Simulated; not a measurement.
Geometry optimisation: input, command and trajectory.

```yaml
crystal:
  lattice:
    - [4.4935958824, 0.0, 0.0]
    - [-2.2467979412, 3.8915681885, 0.0]
    - [0.0, 0.0, 7.8504229629]
  atoms:
    - { symbol: Zr, position: [0.3333333333, 0.6666666667, 0.25] }
    - { symbol: Zr, position: [0.6666666667, 0.3333333333, 0.75] }
    - { symbol: Re, position: [0.0, 0.0, 0.25] }
    - { symbol: Re, position: [0.0, 0.0, 0.75] }
    - { symbol: Re, position: [0.3333333333, 0.6666666667, 0.5833] }
    - { symbol: Re, position: [0.6666666667, 0.3333333333, 0.0833] }
    - { symbol: Re, position: [0.3333333333, 0.6666666667, 0.9167] }
    - { symbol: Re, position: [0.6666666667, 0.3333333333, 0.4167] }
basis:
  ecutwfc: 420
kpoints:
  mp_grid: { grid: [6, 6, 2] }
hamiltonian:
  xc: pbe
scf:
  occupations: { method: gaussian, width: 0.1 }
  lower_state_search: "off"
output:
  forces: true
  stress: true
  eigenvalues: true
relax:
  adjacent_minimum: "off"
  f_tol: 0.04
  max_steps: 70
  cell: { stress_tol: 0.4 }
```

```bash
dft run input.yaml --threads 1 --pin off --max-ram 2560MiB --backend cpu --events-out ev --progress --plain --runs-dir out
```

These are results of DFT PBE, scalar-relativistic, plane waves, PAW, not measurements.

Of 8 frames 8 are shown, positions in Å and forces in eV/Å; the SCF threshold varies from step to step. Steps run on the plane waves of an earlier cell, with a Pulay correction in the pressure. The basis is chosen afresh for the last frame, the zero of the energies, and at times for earlier ones too; energy and pressure step there, also at an unchanged geometry. The mark taken_back stands on steps that the optimiser undid.

```xyz
8
Lattice="4.4936 0.0000 0.0000 -2.2468 3.8916 0.0000 0.0000 0.0000 7.8504" Properties=species:S:1:pos:R:3:forces:R:3 pbc="T T T" step=1 free_energy_over_end_meV_per_atom=21.42 pressure_GPa=4.82
Zr    0.0000    2.5944    1.9626    0.0000    0.0000    0.0000
Zr    2.2468    1.2972    5.8878    0.0000    0.0000    0.0000
Re    0.0000    0.0000    1.9626    0.0000    0.0000    0.0000
Re    0.0000    0.0000    5.8878    0.0000    0.0000    0.0000
Re    0.0000    2.5944    4.5792    0.0000    0.0000   -0.6795
Re    2.2468    1.2972    0.6539    0.0000    0.0000   -0.6795
Re    0.0000    2.5944    7.1965    0.0000    0.0000    0.6795
Re    2.2468    1.2972    3.2713    0.0000    0.0000    0.6795
8
Lattice="4.6803 0.0000 0.0000 -2.3402 4.0533 0.0000 0.0000 0.0000 7.7556" Properties=species:S:1:pos:R:3:forces:R:3 pbc="T T T" step=2 free_energy_over_end_meV_per_atom=45.63 pressure_GPa=-9.85 taken_back
Zr    0.0000    2.7022    1.9389    0.0000    0.0000    0.0000
Zr    2.3402    1.3511    5.8167    0.0000    0.0000    0.0000
Re    0.0000    0.0000    1.9389    0.0000    0.0000    0.0000
Re    0.0000    0.0000    5.8167    0.0000    0.0000    0.0000
Re    0.0000    2.7022    4.4758    0.0000    0.0000    1.0813
Re    2.3402    1.3511    0.5980    0.0000    0.0000    1.0813
Re    0.0000    2.7022    7.1576    0.0000    0.0000   -1.0813
Re    2.3402    1.3511    3.2798    0.0000    0.0000   -1.0813
8
Lattice="4.5729 0.0000 0.0000 -2.2864 3.9602 0.0000 0.0000 0.0000 7.7601" Properties=species:S:1:pos:R:3:forces:R:3 pbc="T T T" step=3 free_energy_over_end_meV_per_atom=3.53 pressure_GPa=-0.93
Zr    0.0000    2.6401    1.9400    0.0000    0.0000    0.0000
Zr    2.2864    1.3201    5.8201    0.0000    0.0000    0.0000
Re    0.0000    0.0000    1.9400    0.0000    0.0000    0.0000
Re    0.0000    0.0000    5.8201    0.0000    0.0000    0.0000
Re    0.0000    2.6401    4.5052    0.0000    0.0000    0.1865
Re    2.2864    1.3201    0.6252    0.0000    0.0000    0.1865
Re    0.0000    2.6401    7.1349    0.0000    0.0000   -0.1865
Re    2.2864    1.3201    3.2549    0.0000    0.0000   -0.1865
8
Lattice="4.5815 0.0000 0.0000 -2.2908 3.9677 0.0000 0.0000 0.0000 7.7013" Properties=species:S:1:pos:R:3:forces:R:3 pbc="T T T" step=4 free_energy_over_end_meV_per_atom=1.62 pressure_GPa=0.22
Zr    0.0000    2.6451    1.9253    0.0000    0.0000    0.0000
Zr    2.2908    1.3226    5.7760    0.0000    0.0000    0.0000
Re    0.0000    0.0000    1.9253    0.0000    0.0000    0.0000
Re    0.0000    0.0000    5.7760    0.0000    0.0000    0.0000
Re    0.0000    2.6451    4.4817    0.0000    0.0000    0.1863
Re    2.2908    1.3226    0.6310    0.0000    0.0000    0.1863
Re    0.0000    2.6451    7.0703    0.0000    0.0000   -0.1863
Re    2.2908    1.3226    3.2196    0.0000    0.0000   -0.1863
8
Lattice="4.6079 0.0000 0.0000 -2.3039 3.9905 0.0000 0.0000 0.0000 7.6019" Properties=species:S:1:pos:R:3:forces:R:3 pbc="T T T" step=5 free_energy_over_end_meV_per_atom=1.96 pressure_GPa=1.51 taken_back
Zr    0.0000    2.6604    1.9005    0.0000    0.0000    0.0000
Zr    2.3039    1.3302    5.7014    0.0000    0.0000    0.0000
Re    0.0000    0.0000    1.9005    0.0000    0.0000    0.0000
Re    0.0000    0.0000    5.7014    0.0000    0.0000    0.0000
Re    0.0000    2.6604    4.4499    0.0000    0.0000   -0.0800
Re    2.3039    1.3302    0.6489    0.0000    0.0000   -0.0800
Re    0.0000    2.6604    6.9530    0.0000    0.0000    0.0800
Re    2.3039    1.3302    3.1521    0.0000    0.0000    0.0800
8
Lattice="4.5920 0.0000 0.0000 -2.2960 3.9768 0.0000 0.0000 0.0000 7.6741" Properties=species:S:1:pos:R:3:forces:R:3 pbc="T T T" step=6 free_energy_over_end_meV_per_atom=0.50 pressure_GPa=0.41
Zr    0.0000    2.6512    1.9185    0.0000    0.0000    0.0000
Zr    2.2960    1.3256    5.7556    0.0000    0.0000    0.0000
Re    0.0000    0.0000    1.9185    0.0000    0.0000    0.0000
Re    0.0000    0.0000    5.7556    0.0000    0.0000    0.0000
Re    0.0000    2.6512    4.4791    0.0000    0.0000    0.0746
Re    2.2960    1.3256    0.6420    0.0000    0.0000    0.0746
Re    0.0000    2.6512    7.0320    0.0000    0.0000   -0.0746
Re    2.2960    1.3256    3.1950    0.0000    0.0000   -0.0746
8
Lattice="4.6006 0.0000 0.0000 -2.3003 3.9842 0.0000 0.0000 0.0000 7.6678" Properties=species:S:1:pos:R:3:forces:R:3 pbc="T T T" step=7 free_energy_over_end_meV_per_atom=0.31 pressure_GPa=0.02
Zr    0.0000    2.6562    1.9169    0.0000    0.0000    0.0000
Zr    2.3003    1.3281    5.7508    0.0000    0.0000    0.0000
Re    0.0000    0.0000    1.9169    0.0000    0.0000    0.0000
Re    0.0000    0.0000    5.7508    0.0000    0.0000    0.0000
Re    0.0000    2.6562    4.4827    0.0000    0.0000   -0.0034
Re    2.3003    1.3281    0.6488    0.0000    0.0000   -0.0034
Re    0.0000    2.6562    7.0189    0.0000    0.0000    0.0034
Re    2.3003    1.3281    3.1851    0.0000    0.0000    0.0034
8
Lattice="4.6006 0.0000 0.0000 -2.3003 3.9842 0.0000 0.0000 0.0000 7.6678" Properties=species:S:1:pos:R:3:forces:R:3 pbc="T T T" step=8 free_energy_over_end_meV_per_atom=0.00 pressure_GPa=0.02
Zr    0.0000    2.6562    1.9169    0.0000    0.0000    0.0000
Zr    2.3003    1.3281    5.7508    0.0000    0.0000    0.0000
Re    0.0000    0.0000    1.9169    0.0000    0.0000    0.0000
Re    0.0000    0.0000    5.7508    0.0000    0.0000    0.0000
Re    0.0000    2.6562    4.4827    0.0000    0.0000   -0.0033
Re    2.3003    1.3281    0.6488    0.0000    0.0000   -0.0033
Re    0.0000    2.6562    7.0189    0.0000    0.0000    0.0033
Re    2.3003    1.3281    3.1851    0.0000    0.0000    0.0033
```

The start puts this composition into another compound's structure type, which needn't suit it. At the end the space group is P6_3/mmc (tolerance 0.05 Å).

Time: 33 s on 1 thread of Intel(R) Xeon(R) 6975P-C (Granite Rapids) (shared host), peak memory 0.52 GiB.

The k mesh is coarse. Spin–orbit coupling is left out, which can shift energies with elements as heavy as these.